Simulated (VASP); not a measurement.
**A slab model of Ga2O3 (0001), 6 units**

Wanted: how Ga2O3 (0001), 6 units relaxes, and what it costs to take an electron out.

Calculated with VASP 6.6.1; PBE; plane waves and PAW (Ga, O).

### 1. Starting point

The cell holds 30 atoms: 12 Ga and 18 O. Its edges and angles: a = 4.980 Å, b = 4.980 Å, c = 30.848 Å, α = 90.0°, β = 90.0°, γ = 120.0°. It derives from Ga2O3 (corundum Ga2O3). Vacuum lies along c.

### 2. Relaxing the slab

All atoms relax at the fixed cell.

The input, INCAR:

```
SYSTEM = Ga2O3
PREC = Normal
ENCUT = 400
EDIFF = 1E-05
NELM = 120
ISMEAR = 0
SIGMA = 0.05
LREAL = Auto
ALGO = Fast
GGA = PE
NBANDS = 96
LORBIT = 11
LWAVE = .FALSE.
LCHARG = .FALSE.
KPAR = 4
IBRION = 2
NSW = 40
ISIF = 2
EDIFFG = -0.03
POTIM = 0.4
MAXMIX = 40
IDIPOL = 3
LDIPOL = .TRUE.
DIPOL = 0.5 0.5 0.5
```

The input, POSCAR:

```
Ga2O3
1.0
    4.9800000000      0.0000000000      0.0000000000
   -2.4900000000      4.3128065100      0.0000000000
    0.0000000000      0.0000000000     30.8480333333
Ga O
12 18
Direct
    0.6666666700      0.3333333300      0.2917527968
    0.3333333300      0.6666666700      0.3454471976
    0.0000000000      0.0000000000      0.3643127979
    0.6666666700      0.3333333300      0.4180071987
    0.3333333300      0.6666666700      0.4368727990
    0.0000000000      0.0000000000      0.4905671999
    0.6666666700      0.3333333300      0.5094328001
    0.3333333300      0.6666666700      0.5631272010
    0.0000000000      0.0000000000      0.5819928013
    0.6666666700      0.3333333300      0.6356872021
    0.3333333300      0.6666666700      0.6545528024
    0.0000000000      0.0000000000      0.7082472032
    0.3050000000      0.0000000000      0.3185999972
    0.0000000000      0.3050000000      0.3185999972
    0.6950000000      0.6950000000      0.3185999972
    0.0283333300      0.6666666700      0.3911599983
    0.3333333300      0.3616666700      0.3911599983
    0.6383333300      0.9716666700      0.3911599983
    0.9716666700      0.3333333300      0.4637199994
    0.6666666700      0.6383333300      0.4637199994
    0.3616666700      0.0283333300      0.4637199994
    0.6950000000      0.0000000000      0.5362800006
    0.0000000000      0.6950000000      0.5362800006
    0.3050000000      0.3050000000      0.5362800006
    0.6383333300      0.6666666700      0.6088400017
    0.3333333300      0.9716666700      0.6088400017
    0.0283333300      0.3616666700      0.6088400017
    0.3616666700      0.3333333300      0.6814000028
    0.6666666700      0.0283333300      0.6814000028
    0.9716666700      0.6383333300      0.6814000028
```

The input, KPOINTS:

```
Automatic mesh
0
Gamma
6 6 1
0 0 0
```

The projector-augmented-wave data sets are Ga and O (PBE family, release 64).

Run with:

```bash
mpirun -np 4 vasp_std
```

Output:

```text
[banner, memory and clock lines left out]
running    4 mpi-ranks, on    1 nodes
 distrk:  each k-point on    1 cores,    4 groups
 distr:  one band on    1 cores,    1 groups

 POSCAR found type information on POSCAR GaO
 POSCAR found :  2 types and      30 ions
 LDA part: xc-table for (Slater+PW92), standard interpolation
 POSCAR, INCAR and KPOINTS ok, starting setup
 FFT: planning ... GRIDC
 FFT: planning ... GRID_SOFT
 FFT: planning ... GRID
 WAVECAR not read
 entering main loop
       N       E                     dE             d eps       ncg     rms          rms(c)
DAV:   1     0.112663624729E+04    0.11266E+04   -0.57362E+04  1632   0.104E+03
DAV:   2    -0.468190161306E+02   -0.11735E+04   -0.11249E+04  2080   0.290E+02
DAV:   3    -0.202201313054E+03   -0.15538E+03   -0.15385E+03  1864   0.111E+02
DAV:   4    -0.205839142635E+03   -0.36378E+01   -0.36208E+01  1840   0.186E+01
DAV:   5    -0.205947277366E+03   -0.10813E+00   -0.10798E+00  1872   0.289E+00    0.356E+01
RMM:   6    -0.174921027165E+03    0.31026E+02   -0.10416E+02  1536   0.278E+01    0.129E+01
RMM:   7    -0.174657972075E+03    0.26306E+00   -0.10785E+01  1536   0.764E+00    0.772E+00
RMM:   8    -0.174068012945E+03    0.58996E+00   -0.16772E+00  1536   0.430E+00    0.122E+00
RMM:   9    -0.174036177588E+03    0.31835E-01   -0.44822E-01  1722   0.142E+00    0.528E-01
RMM:  10    -0.174027900562E+03    0.82770E-02   -0.37769E-02  1565   0.501E-01    0.298E-01
RMM:  11    -0.174016483457E+03    0.11417E-01   -0.18167E-02  1538   0.324E-01    0.124E-01
RMM:  12    -0.174013251246E+03    0.32322E-02   -0.83783E-03  1595   0.191E-01    0.110E-01
RMM:  13    -0.174013538842E+03   -0.28760E-03   -0.40620E-03  1590   0.127E-01    0.668E-02
RMM:  14    -0.174016715957E+03   -0.31771E-02   -0.18321E-03  1672   0.805E-02    0.342E-02
RMM:  15    -0.174018099482E+03   -0.13835E-02   -0.42838E-04  1444   0.405E-02    0.163E-02
RMM:  16    -0.174019552006E+03   -0.14525E-02   -0.23883E-04  1407   0.275E-02    0.824E-03
RMM:  17    -0.174020050763E+03   -0.49876E-03   -0.86199E-05  1298   0.151E-02    0.472E-03
RMM:  18    -0.174020205768E+03   -0.15500E-03   -0.25229E-05  1062   0.848E-03    0.326E-03
RMM:  19    -0.174020259516E+03   -0.53748E-04   -0.82562E-06   813   0.506E-03    0.233E-03
RMM:  20    -0.174020291353E+03   -0.31837E-04   -0.45095E-06   742   0.380E-03    0.219E-03
RMM:  21    -0.174020304473E+03   -0.13120E-04   -0.18779E-06   629   0.275E-03    0.208E-03
RMM:  22    -0.174020312398E+03   -0.79251E-05   -0.56809E-07   497   0.213E-03
   1 F= -.17402031E+03 E0= -.17402031E+03  d E =-.174020E+03
 curvature:   0.00 expect dE= 0.000E+00 dE for cont linesearch  0.000E+00
 trial: gam= 0.00000 g(F)=  0.252E+01 g(S)=  0.000E+00 ort = 0.000E+00 (trialstep = 0.100E+01)
 search vector abs. value=  0.252E+01
 bond charge predicted
       N       E                     dE             d eps       ncg     rms          rms(c)
DAV:   1    -0.175304216065E+03   -0.12839E+01   -0.15770E+02  1760   0.441E+01    0.402E+00
RMM:   2    -0.175686864614E+03   -0.38265E+00   -0.45473E+00  1536   0.696E+00    0.226E+00
RMM:   3    -0.175612107387E+03    0.74757E-01   -0.46706E-01  1537   0.238E+00    0.109E+00
RMM:   4    -0.175617051875E+03   -0.49445E-02   -0.20025E-01  1537   0.130E+00    0.427E-01
RMM:   5    -0.175614100278E+03    0.29516E-02   -0.31434E-02  1608   0.475E-01    0.166E-01
RMM:   6    -0.175617458530E+03   -0.33583E-02   -0.10770E-02  1558   0.270E-01    0.113E-01
RMM:   7    -0.175618308407E+03   -0.84988E-03   -0.22787E-03  1573   0.126E-01    0.256E-02
RMM:   8    -0.175618579778E+03   -0.27137E-03   -0.58699E-04  1723   0.518E-02    0.182E-02
RMM:   9    -0.175618625330E+03   -0.45552E-04   -0.78242E-05  1347   0.246E-02    0.718E-03
RMM:  10    -0.175618623611E+03    0.17188E-05   -0.18717E-05  1014   0.105E-02
   2 F= -.17561862E+03 E0= -.17561862E+03  d E =-.159831E+01
[... from here on, the cycles between the ionic steps are left out ...]
   3 F= -.17569629E+03 E0= -.17569629E+03  d E =-.167598E+01
   4 F= -.17652978E+03 E0= -.17652978E+03  d E =-.833488E+00
   5 F= -.17673623E+03 E0= -.17673623E+03  d E =-.103994E+01
   6 F= -.17700791E+03 E0= -.17700791E+03  d E =-.271685E+00
   7 F= -.17701237E+03 E0= -.17701237E+03  d E =-.276143E+00
   8 F= -.17712153E+03 E0= -.17712153E+03  d E =-.109160E+00
   9 F= -.17712154E+03 E0= -.17712154E+03  d E =-.109165E+00
  10 F= -.17713764E+03 E0= -.17713764E+03  d E =-.161040E-01
  11 F= -.17714367E+03 E0= -.17714367E+03  d E =-.221358E-01
  12 F= -.17715650E+03 E0= -.17715650E+03  d E =-.128271E-01
  13 F= -.17716157E+03 E0= -.17716157E+03  d E =-.178922E-01
  14 F= -.17716195E+03 E0= -.17716195E+03  d E =-.182758E-01
  15 F= -.17716986E+03 E0= -.17716986E+03  d E =-.790738E-02
  16 F= -.17717457E+03 E0= -.17717457E+03  d E =-.126218E-01
  17 F= -.17717018E+03 E0= -.17717018E+03  d E =-.822622E-02
  18 F= -.17717552E+03 E0= -.17717552E+03  d E =-.135664E-01
  19 F= -.17718311E+03 E0= -.17718311E+03  d E =-.759036E-02
  20 F= -.17718425E+03 E0= -.17718425E+03  d E =-.873698E-02
  21 F= -.17718485E+03 E0= -.17718485E+03  d E =-.933500E-02
  22 F= -.17719072E+03 E0= -.17719072E+03  d E =-.586955E-02
  23 F= -.17719187E+03 E0= -.17719187E+03  d E =-.702011E-02
  24 F= -.17719433E+03 E0= -.17719433E+03  d E =-.245531E-02
  25 F= -.17719463E+03 E0= -.17719463E+03  d E =-.275925E-02
  26 F= -.17719474E+03 E0= -.17719474E+03  d E =-.287025E-02
  27 F= -.17719639E+03 E0= -.17719639E+03  d E =-.164905E-02
  28 F= -.17719677E+03 E0= -.17719677E+03  d E =-.203360E-02
  29 F= -.17719763E+03 E0= -.17719763E+03  d E =-.857523E-03
  30 F= -.17719766E+03 E0= -.17719766E+03  d E =-.884849E-03
  31 F= -.17719826E+03 E0= -.17719826E+03  d E =-.602081E-03
  32 F= -.17719834E+03 E0= -.17719834E+03  d E =-.681079E-03
  33 F= -.17719878E+03 E0= -.17719878E+03  d E =-.437302E-03
  34 F= -.17719888E+03 E0= -.17719888E+03  d E =-.538147E-03
  35 F= -.17719897E+03 E0= -.17719897E+03  d E =-.629430E-03
  36 F= -.17719898E+03 E0= -.17719898E+03  d E =-.125408E-04
 trial-energy change:   -0.000013  1 .order   -0.000126   -0.000454    0.000201
 step:   0.3226(harm=  0.5119)  dis= 0.00087  next Energy=  -177.199059 (dE=-0.896E-04)
 bond charge predicted
       N       E                     dE             d eps       ncg     rms          rms(c)
DAV:   1    -0.177199065991E+03   -0.88691E-04   -0.41811E-03  1688   0.234E-01    0.217E-02
RMM:   2    -0.177199069158E+03   -0.31662E-05   -0.14114E-04  1534   0.384E-02    0.472E-03
RMM:   3    -0.177199071605E+03   -0.24470E-05   -0.14983E-05   972   0.123E-02
  37 F= -.17719907E+03 E0= -.17719907E+03  d E =-.102046E-03
 curvature:  -0.09 expect dE=-0.185E-04 dE for cont linesearch -0.299E-07
 trial: gam= 0.37099 g(F)=  0.196E-03 g(S)=  0.000E+00 ort =-0.154E-04 (trialstep = 0.656E+00)
 search vector abs. value=  0.287E-03
 reached required accuracy - stopping structural energy minimisation
```

The job ended after 13 min (4 MPI ranks of Intel Xeon Platinum 8488C (Sapphire Rapids), shared host; peak memory 2 GiB; 51 min of CPU time).

The logs omit lines about the potential files and the build; timing stands in the text.

Parts of OUTCAR (step 2):

```text
ion  position               nearest neighbor table
   1  0.667  0.333  0.292-  14 1.92  13 1.92  15 1.92   2 3.32   2 3.32   2 3.32
   2  0.333  0.667  0.345-  13 1.92  14 1.92  15 1.92  17 2.07  18 2.07  16 2.07   5 2.82   3 2.93
                             3 2.93   3 2.93   1 3.32   1 3.32   1 3.32
   3  0.000  0.000  0.364-  16 1.92  17 1.92  18 1.92  15 2.07  14 2.07  13 2.07   2 2.93   2 2.93
                             2 2.93   4 3.32   4 3.32   4 3.32
   4  0.667  0.333  0.418-  18 1.92  16 1.92  17 1.92  20 2.07  21 2.07  19 2.07   7 2.82   5 2.93
                             5 2.93   5 2.93   3 3.32   3 3.32   3 3.32
   5  0.333  0.667  0.437-  21 1.92  19 1.92  20 1.92  18 2.07  17 2.07  16 2.07   2 2.82   4 2.93
                             4 2.93   4 2.93   6 3.32   6 3.32   6 3.32
   6  0.000  0.000  0.491-  19 1.92  20 1.92  21 1.92  23 2.07  24 2.07  22 2.07   9 2.82   7 2.93
                             7 2.93   7 2.93   5 3.32   5 3.32   5 3.32
   7  0.667  0.333  0.509-  22 1.92  23 1.92  24 1.92  21 2.07  20 2.07  19 2.07   4 2.82   6 2.93
                             6 2.93   6 2.93   8 3.32   8 3.32   8 3.32
   8  0.333  0.667  0.563-  23 1.92  22 1.92  24 1.92  26 2.07  27 2.07  25 2.07  11 2.82   9 2.93
                             9 2.93   9 2.93   7 3.32   7 3.32   7 3.32
   9  0.000  0.000  0.582-  26 1.92  25 1.92  27 1.92  24 2.07  23 2.07  22 2.07   6 2.82   8 2.93
                             8 2.93   8 2.93  10 3.32  10 3.32  10 3.32
  10  0.667  0.333  0.636-  27 1.92  26 1.92  25 1.92  29 2.07  30 2.07  28 2.07  11 2.93  11 2.93
                            11 2.93   9 3.32   9 3.32   9 3.32
  11  0.333  0.667  0.655-  30 1.92  29 1.92  28 1.92  27 2.07  26 2.07  25 2.07   8 2.82  10 2.93
                            10 2.93  10 2.93  12 3.32  12 3.32  12 3.32
  12  0.000  0.000  0.708-  29 1.92  28 1.92  30 1.92  11 3.32  11 3.32  11 3.32
  13  0.305  0.000  0.319-   2 1.92   1 1.92   3 2.07
  14  0.000  0.305  0.319-   1 1.92   2 1.92   3 2.07
  15  0.695  0.695  0.319-   1 1.92   2 1.92   3 2.07
  16  0.028  0.667  0.391-   3 1.92   4 1.92   2 2.07   5 2.07
  17  0.333  0.362  0.391-   3 1.92   4 1.92   2 2.07   5 2.07
  18  0.638  0.972  0.391-   4 1.92   3 1.92   2 2.07   5 2.07
  19  0.972  0.333  0.464-   6 1.92   5 1.92   4 2.07   7 2.07
  20  0.667  0.638  0.464-   6 1.92   5 1.92   4 2.07   7 2.07
  21  0.362  0.028  0.464-   5 1.92   6 1.92   4 2.07   7 2.07
  22  0.695  0.000  0.536-   7 1.92   8 1.92   9 2.07   6 2.07
  23  0.000  0.695  0.536-   8 1.92   7 1.92   9 2.07   6 2.07
  24  0.305  0.305  0.536-   8 1.92   7 1.92   9 2.07   6 2.07
  25  0.638  0.667  0.609-   9 1.92  10 1.92  11 2.07   8 2.07
  26  0.333  0.972  0.609-   9 1.92  10 1.92  11 2.07   8 2.07
  27  0.028  0.362  0.609-  10 1.92   9 1.92  11 2.07   8 2.07
  28  0.362  0.333  0.681-  12 1.92  11 1.92  10 2.07
  29  0.667  0.028  0.681-  12 1.92  11 1.92  10 2.07
  30  0.972  0.638  0.681-  11 1.92  12 1.92  10 2.07

  LATTYP: Found a hexagonal cell.
 ALAT       =     4.9800000000
 C/A-ratio  =     6.1943842035

 Subroutine GETGRP returns: Found  6 space group operations
 (whereof  3 operations were pure point group operations)

The static configuration has the point symmetry C_3 .
 The point group associated with its full space group is S_6 .

 Found      8 irreducible k-points:

   k-points           NKPTS =      8   k-points in BZ     NKDIM =      8   number of bands    NBANDS=     96

   dimension x,y,z NGX =    24 NGY =   24 NGZ =  160
   dimension x,y,z NGXF=    48 NGYF=   48 NGZF=  320

   ENCUT  =  400.0 eV  29.40 Ry    5.42 a.u.   8.12  8.12 50.31*2*pi/ulx,y,z

   NELECT =     144.0000    total number of electrons

 k-points in reciprocal lattice and weights: Automatic mesh
   0.00000000  0.00000000  0.00000000       0.028
   0.16666667  0.00000000  0.00000000       0.167
   0.33333333  0.00000000  0.00000000       0.167
   0.50000000 -0.00000000  0.00000000       0.083
   0.16666667  0.16666667  0.00000000       0.167
   0.33333333  0.16666667  0.00000000       0.167
  -0.33333333  0.50000000  0.00000000       0.167
   0.33333333  0.33333333  0.00000000       0.056

 dipolmoment           0.000000      0.000000     -0.000000 electrons x Angstroem

 average (electrostatic) potential at core
       1 -18.4751       2 -17.8114       3 -18.0270       4 -18.1831       5 -18.3133
       6 -18.2731       7 -18.2731       8 -18.3133       9 -18.1831      10 -18.0270
      11 -17.8114      12 -18.4751      13 -76.2261      14 -76.2261      15 -76.2261
      16 -76.2822      17 -76.2822      18 -76.2822      19 -76.4155      20 -76.4155
      21 -76.4155      22 -76.4155      23 -76.4155      24 -76.4155      25 -76.2822
      26 -76.2822      27 -76.2822      28 -76.2261      29 -76.2261      30 -76.2261

 E-fermi :  -2.4473

 k-point     1 :       0.0000    0.0000    0.0000
  band No.  band energies     occupation
    ...
     68      -2.9126      2.00000
     69      -2.7180      2.00000
     70      -2.7170      2.00000
     71      -2.7042      2.00000
     72      -2.7033      2.00000
     73      -0.1279      0.00000
     74       0.4268      0.00000
     75       1.3681      0.00000
     76       2.3821      0.00000
     77       3.2356      0.00000
    ...

 k-point     2 :       0.1667    0.0000    0.0000
  band No.  band energies     occupation
    ...
     68      -3.0092      2.00000
     69      -2.9195      2.00000
     70      -2.8687      2.00000
     71      -2.7676      2.00000
     72      -2.7516      2.00000
     73       0.5578      0.00000
     74       0.9157      0.00000
     75       1.7104      0.00000
     76       2.6288      0.00000
     77       3.4412      0.00000
    ...

 k-point     3 :       0.3333    0.0000    0.0000
  band No.  band energies     occupation
    ...
     68      -3.1589      2.00000
     69      -3.1106      2.00000
     70      -2.9820      2.00000
     71      -2.9445      2.00000
     72      -2.8639      2.00000
     73       1.6584      0.00000
     74       1.7243      0.00000
     75       2.3913      0.00000
     76       3.0299      0.00000
     77       3.4226      0.00000
    ...

  Total       14.1631739     14.1631739    -10.5313973     -0.0000206      0.0000000      0.0000000
  in kB       34.2495107     34.2495107    -25.4671168     -0.0000497      0.0000000      0.0000000
  external PRESSURE =      14.3439682 kB  Pullay stress =       0.0000000 kB

  energy-cutoff  :      400.00
  volume of cell :      662.55
      direct lattice vectors                 reciprocal lattice vectors
     4.980000000  0.000000000  0.000000000     0.200803213  0.115933789  0.000000000
    -2.490000000  4.312806510  0.000000000     0.000000000  0.231867578  0.000000000
     0.000000000  0.000000000 30.848033333     0.000000000  0.000000000  0.032416977

 POSITION                                       TOTAL-FORCE (eV/Angst)
 -----------------------------------------------------------------------------------
      2.49000      1.43760      9.49661        -0.000000      0.000000     -0.015865
     -0.00000      2.87520     10.57833        -0.000000      0.000000      0.007382
      0.00000      0.00000     10.91092        -0.000000      0.000000      0.025121
      2.49000      1.43760     12.86440        -0.000000      0.000000     -0.010658
     -0.00000      2.87520     13.37730        -0.000000      0.000000     -0.006586
      0.00000      0.00000     15.12556        -0.000000      0.000000     -0.009110
      2.49000      1.43760     15.72248        -0.000000      0.000000      0.009110
     -0.00000      2.87520     17.47074        -0.000000      0.000000      0.006586
      0.00000      0.00000     17.98363        -0.000000      0.000000      0.010658
      2.49000      1.43760     19.93711        -0.000000      0.000000     -0.025121
     -0.00000      2.87520     20.26970        -0.000000      0.000000     -0.007382
      0.00000      0.00000     21.35142        -0.000000      0.000000      0.015865
     -0.96179      4.22224      9.61219        -0.004036      0.007707     -0.011285
     -0.68567      1.36875      9.61219        -0.004657     -0.007349     -0.011285
      1.64746      3.03462      9.61219         0.008692     -0.000358     -0.011285
     -1.53970      2.88349     11.94783         0.002015     -0.014591      0.001361
      0.76267      1.53764     11.94783         0.011628      0.009041      0.001361
      0.77702      4.20448     11.94783        -0.013644      0.005550      0.001361
      3.99705      1.44736     14.27359        -0.000681      0.003961     -0.004156
      1.72803      2.73787     14.27359        -0.003090     -0.002570     -0.004156
      1.74492      0.12758     14.27359         0.003770     -0.001391     -0.004156
      0.98295      4.30305     16.57444         0.000681     -0.003961      0.004156
     -1.72803      3.01254     16.57444         0.003090      0.002570      0.004156
      0.74508      1.31002     16.57444        -0.003770      0.001391      0.004156
      1.53970      2.86692     18.90020        -0.002015      0.014591     -0.001361
     -0.76267      4.21276     18.90020        -0.011628     -0.009041     -0.001361
     -0.77702      1.54593     18.90020         0.013644     -0.005550     -0.001361
      0.96179      1.52817     21.23584         0.004036     -0.007707      0.011285
      3.17567      0.06885     21.23584         0.004657      0.007349      0.011285
      3.33254      2.71579     21.23584        -0.008692      0.000358      0.011285
 -----------------------------------------------------------------------------------
    total drift:                                0.000001     -0.000001     -0.000109

  FREE ENERGIE OF THE ION-ELECTRON SYSTEM (eV)
  ---------------------------------------------------
  free  energy   TOTEN  =      -177.1990716047 eV

  energy  without entropy=     -177.1990716047  energy(sigma->0) =     -177.19907160

 reached required accuracy - stopping structural energy minimisation

 vacuum level on the upper side and lower side of the slab         3.290         3.290

 total charge
# of ion       s       p       d       tot
------------------------------------------
    1        1.015   1.318   0.434   2.768
    2        0.905   1.312   0.530   2.747
    3        0.866   1.195   0.469   2.530
    4        0.875   1.210   0.472   2.558
    5        0.872   1.180   0.452   2.504
    6        0.873   1.195   0.460   2.528
    7        0.873   1.195   0.460   2.528
    8        0.872   1.180   0.452   2.504
    9        0.875   1.210   0.472   2.558
   10        0.866   1.195   0.469   2.530
   11        0.905   1.312   0.530   2.747
   12        1.015   1.318   0.434   2.768
   13        1.593   3.491   0.000   5.084
   14        1.593   3.491   0.000   5.084
   15        1.593   3.491   0.000   5.084
   16        1.587   3.502   0.000   5.089
   17        1.587   3.502   0.000   5.089
   18        1.587   3.502   0.000   5.089
   19        1.586   3.514   0.000   5.099
   20        1.586   3.514   0.000   5.099
   21        1.586   3.514   0.000   5.099
   22        1.586   3.514   0.000   5.099
   23        1.586   3.514   0.000   5.099
   24        1.586   3.514   0.000   5.099
   25        1.587   3.502   0.000   5.089
   26        1.587   3.502   0.000   5.089
   27        1.587   3.502   0.000   5.089
   28        1.593   3.491   0.000   5.084
   29        1.593   3.491   0.000   5.084
   30        1.593   3.491   0.000   5.084
--------------------------------------------------
tot         39.405  77.861   5.637 122.903

[... 3 further parts left out ...]
```

The gap is read on the k-mesh alone, so it is an upper bound where the band edges lie off the mesh. The data set Ga keeps the semicore shell frozen, which is cheaper and a little less accurate. The run keeps the 6 symmetry operations of its start, so it cannot find a distortion of lower symmetry.

(Part 1 of 4 ends here.)

[Lines on the potential files, build, host, timing and source positions are cut from VASP's logs without a mark.]

[Logs are printed without paths, hosts, clocks, repeated set-up lines and the standing remarks that a program may print on its own settings, such as how far it seeks lower states.]

[Hosts, paths, dates, database ids (printed as entryN), source tags and the programs' standing remarks are cut or masked in the printed files.]

[In band tables of VASP the shares of atoms and orbitals are scaled to a sum of 1 inside the atoms' spheres.]

[Runs that stopped without an error message from VASP are left out.]
